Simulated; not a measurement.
## Mg3ZrN: competing structures

These are results of DFT PBE, scalar-relativistic, plane waves, PAW, not measurements. All cells share a 420 eV cutoff and Γ-centred k meshes spaced at most about 0.3 Å⁻¹ (about 0.25 or finer for metals, 2π included). No spin polarisation.

The zero of energy is the elements' standard structures at the same level (N₂ as a molecule); no fitted shifts are applied.

Temperature and zero-point effects are left out. Only the structures computed here compete, so a lower one can exist. A magnetic state wasn't ruled out in cells without spin, among them P4/mmm, P3m1.

Invented guesses were relaxed alike, and ends that match in structure were merged. ΔE counts from the first row. Coordination counts Mg or Zr atoms around N (for each partner element, those within 1.25 times its shortest distance or 1.15 times the sum of covalent radii, where it is the nearest in units of that sum or under 1.3; a plus sign parts groups by distance over the sum of covalent radii). The ends were matched against large subsets of the Crystallography Open Database and the Materials Project, so a missing match doesn't prove that a structure is unreported.

```tsv
#	reached from	type and space group	atoms	Å³/atom	coordination	ΔE (meV/atom)	gap on mesh (eV)	in databases
1	a cell proposed by chemical analogy	P4/nmm (No. 129)	10	18.5	N 5+1	0	0.00	no match
2	a cell proposed by chemical analogy	P4/mmm (No. 123)	5	18.1	N 4+2	107	0.00	no match
3	a cell proposed by chemical analogy	P3m1 (No. 156)	5	18.7	N 3+3	157	0.00	no match
```

The lowest: Space group P4/nmm (No. 129), tetragonal, a = 3.235 Å, c = 17.703 Å. Mg on its first site is surrounded by 1 N at 2.28 Å, 8 Mg at 3.13–3.23 Å and 4 Zr at 3.24 Å; Mg on its second site is surrounded by 12 Mg at 3.17–3.23 Å; Mg on its third site has 12 Mg at 3.13–3.23 Å; Zr is surrounded by 5 N at 2.23–2.29 Å, 8 Zr at 3.18–3.23 Å and 4 Mg at 3.24 Å; N is surrounded by 5 Zr at 2.23–2.29 Å and 1 Mg at 2.28 Å. Its energy over the elements is −0.61 eV/atom. It lies below the elements, which doesn't yet make it stable against other compounds or structures. An observed structure of this formula, if there is one, may be missing.

```yaml
crystal:
  lattice:
    - [3.23468, 0.00000, 0.00000]
    - [0.00000, 3.23468, 0.00000]
    - [0.00000, 0.00000, 17.70331]
  atoms:
    - { symbol: Mg, position: [0.50000, 0.00000, 0.80768] }
    - { symbol: Mg, position: [0.00000, 0.50000, 0.19232] }
    - { symbol: Mg, position: [0.50000, 0.00000, 0.56268] }
    - { symbol: Mg, position: [0.00000, 0.50000, 0.43732] }
    - { symbol: Mg, position: [0.00000, 0.50000, 0.68671] }
    - { symbol: Mg, position: [0.50000, 0.00000, 0.31329] }
    - { symbol: Zr, position: [0.00000, 0.50000, 0.93752] }
    - { symbol: Zr, position: [0.50000, 0.00000, 0.06248] }
    - { symbol: N, position: [0.50000, 0.00000, 0.93643] }
    - { symbol: N, position: [0.00000, 0.50000, 0.06357] }
```

The second: Space group P4/mmm (No. 123), tetragonal, a = 3.205 Å, c = 8.797 Å. Around Mg on a site of symmetry 4mm lie 1 N at 2.26 Å, 8 Mg at 3.12–3.20 Å and 4 Zr at 3.20 Å; Mg on a site of symmetry 4/mmm is surrounded by 12 Mg at 3.12–3.20 Å; around Zr lie 4 N at 2.27 Å, 8 Mg at 3.20 Å and 4 Zr at 3.20 Å; around N lie 2 Mg at 2.26 Å and 4 Zr at 2.27 Å. Counting Mg or Zr atoms around N, the first has N 5+1 and the second has N 4+2. Cells relaxed within their symmetry can be saddle points. Some types were kept out of the candidates beforehand, so the set may lack a known form.
